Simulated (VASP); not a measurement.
# TiAs: single point with PBE

The system is TiAs.

```
Ti As
1.0
     3.19512    0.00000    0.00000
     0.00000    3.19512    0.00000
     0.00000    0.00000    3.19512
Ti As
1 1
Cartesian
  0.0000 0.0000 0.0000
  1.5976 1.5976 1.5976
```

The cell comes from a database or a generator and needn't be the stable form of this composition.

The cell isn't the ideal one: cell and atoms relaxed from a first guess.

```json
{"Program": "VASP 6.6.1", "Task": "single point", "Functional": "PBE", "Potentials or basis": "VASP PAW PBE potentials, release 64 (Ti_sv, As)", "Cutoff": "520 eV", "k mesh": "12 × 12 × 12", "Occupations": "fermi-dirac, width 0.03 eV", "Spin": "no spin polarisation", "Dipole correction": "no", "Further INCAR settings": "ALGO = Normal; EDIFF = 1e-06; NBANDS = 16"}
```

The pressure is 0.2 GPa and the band gap on the k mesh is none (metal or under the smearing width).

Levels at points of the mesh, in eV from the Fermi level:
```
           k point  band 4  band 5  band 6  band 7  band 8  band 9  band 10  band 11  band 12  band 13
(0.00, 0.00, 0.00)  -33.10  -13.26   -1.25   -1.25    0.78    0.78     0.78     1.84     1.84     1.84
(0.50, 0.00, 0.00)  -33.08  -11.30   -6.63   -0.97   -0.97   -0.48     2.00     2.71     5.54     5.54
(0.50, 0.50, 0.00)  -33.07  -10.34   -4.31   -4.31   -1.26    0.82     0.82     2.15     2.72     3.01
(0.50, 0.50, 0.50)  -33.21   -8.28   -4.75   -4.75   -4.75    2.78     2.78     3.20     3.20     3.20
```

It took 18 s on 1 thread of Intel(R) Xeon(R) Platinum 8488C (Sapphire Rapids), with other jobs on the host, peak memory 0.17 GiB.
